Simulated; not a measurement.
**Slab of rocksalt YbO (100), 1 layer**

The slab is cut from the rocksalt crystal, which needn't be the stable phase, as relaxed on PAW files (13.20 Å³/atom), with 16 Å of vacuum and a dipole correction:

```yaml
crystal:
  lattice:
    - [3.34209, 0.00000, 0.00000]
    - [0.00000, 3.34209, 0.00000]
    - [0.00000, 0.00000, 16.00000]
  atoms:
    - { symbol: Yb, position: [0.75000, 0.75000, 0.50000] }
    - { symbol: O, position: [0.25000, 0.25000, 0.50000] }
```

Level of theory: DFT with PBEsol, scalar-relativistic, in the program; a Γ-centred 9×9×1 k mesh, Fermi–Dirac smearing of 0.02 eV, no spin polarisation. LAPW: all electrons, basis error target 1 meV/atom; PAW: frozen-core files, cutoff 420 eV.

The bulk energy comes from a cell in the slab's orientation on a 9×9×7 mesh. The surface energy is (E(slab) − N·E(bulk))/2A at zero smearing, the mean of both faces; thin slabs carry quantum-size effects.

The open f shell is treated without a Hubbard term, so these are results of the method, and the state needn't be the lowest. Spin–orbit coupling is left out, which matters for the heavy atoms. The PAW files were made under PBE. The cell is 1×1, so reconstructions are forbidden, and in slabs of four or five layers the relaxations can be far larger than at a real surface.

Problem. As cut, the LAPW slab lies 1.377 eV above 2 atoms of bulk. What surface energy is that?

Solution. Over two faces of 11.17 Å² it is 61.6 meV/Å², and times 16.02 J/m² per eV/Å² that gives γ = 0.988 J/m².

```
method  γ as cut (J/m²)  Φ as cut (eV)
  LAPW            0.988           2.76
   PAW            0.989           2.76
```

Problem. What changes if the images along the normal are cut off in place of the dipole correction?

Solution. LAPW then gives: no gap, work function 2.75 eV; PAW: no gap, work function 2.75 eV.

Timing: 6 timed runs behind this (inputs of 2 to 4 atoms) took 1 to 14 s of wall time each (median 4.7 s), on 2 threads of AMD EPYC 9R45 (Zen 5). Launch command: `dft run input.yaml --threads 2 --pin off --max-ram 6144MiB --backend cpu --events-out ev --progress --plain --runs-dir out`. The hosts were shared, and the program was a development build.
